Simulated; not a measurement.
Theory: DFT PBE, scalar-relativistic, plane waves, PAW. Cutoff 420 eV, Γ-centred meshes of about 0.25 Å⁻¹ or finer for metals and 0.3 Å⁻¹ for insulators (2π included), Gaussian smearing. No spin polarisation.

Relaxed structures of In7W, with energies over the first row. Coordination counts all near atoms (those within 1.25 times the shortest distance at each site; a plus sign parts nearer from farther groups; a slash parts the counts of unlike sites).

```tsv
#	form	sites	V (Å³/atom)	coordination	ΔE (meV/atom)
1	P4/nmm	In 2c, 2c, 2c, 2c, 2c, 2c, 2c; W 2c	25.6	In 12/13, W 4+9	0
2	P-6m2	In 3j, 3k, 1f; W 1a	23.4	In 12, W 12	290
```

A further structure, relaxed alike:

```cif
data_structure
_symmetry_space_group_name_H-M 'P4/mmm'
_symmetry_Int_Tables_number 123
_cell_length_a 3.1432
_cell_length_b 3.1432
_cell_length_c 19.9702
_cell_angle_alpha 90.000
_cell_angle_beta 90.000
_cell_angle_gamma 90.000
_cell_volume 197.30
loop_
_atom_site_label
_atom_site_type_symbol
_atom_site_symmetry_multiplicity
_atom_site_Wyckoff_symbol
_atom_site_fract_x
_atom_site_fract_y
_atom_site_fract_z
_atom_site_occupancy
In1 In 2 h 0.50000 0.50000 0.09885 1
In2 In 2 g 0.00000 0.00000 0.76977 1
In3 In 2 h 0.50000 0.50000 0.63445 1
In4 In 1 b 0.00000 0.00000 0.50000 1
W1 W 1 a 0.00000 0.00000 0.00000 1
```

Question: Where does it fall in the ranking, and at what energy?

Answer: It falls between rows 1 and 2, 171 meV/atom above row 1, with space group P4/mmm (No. 123) and 24.7 Å³/atom. Counting all near atoms, this cell has In 12/4+8, W 12 and row 1 has In 12/13, W 4+9. In on a site of symmetry 4mm has 4 W at 2.97 Å, 4 In at 3.14 Å and 4 In at 3.44 Å; In on a second site of symmetry 4mm is surrounded by 4 In at 3.14 Å and 8 In at 3.44–3.50 Å; around In on a third site of symmetry 4mm lie 4 In at 3.14 Å and 8 In at 3.49–3.50 Å; around W lie 8 In at 2.97 Å and 4 W at 3.14 Å; 1 more site not described.

Even the lowest cell shown lies +0.11 eV/atom against the elements' standard structures at this level. These runs have no spin–orbit coupling, which can matter for W. With atoms moved at random, row 1 came back. Row 2 and the further cell had no clear such test and can be saddle points. Some types were kept out of the candidates beforehand, so the set may lack a known form.

Cost: 3 of the runs behind this (PBE cell relaxation; inputs of 8 to 16 atoms) needed 2.1 to 10 min of wall time each, on one thread of Intel Xeon Platinum 8488C (Sapphire Rapids). Launch command: `dft run input.yaml --threads 1 --pin off --max-ram 2560MiB --backend cpu --events-out ev --progress --plain --runs-dir out`. The hosts were shared, and the program was a development build.
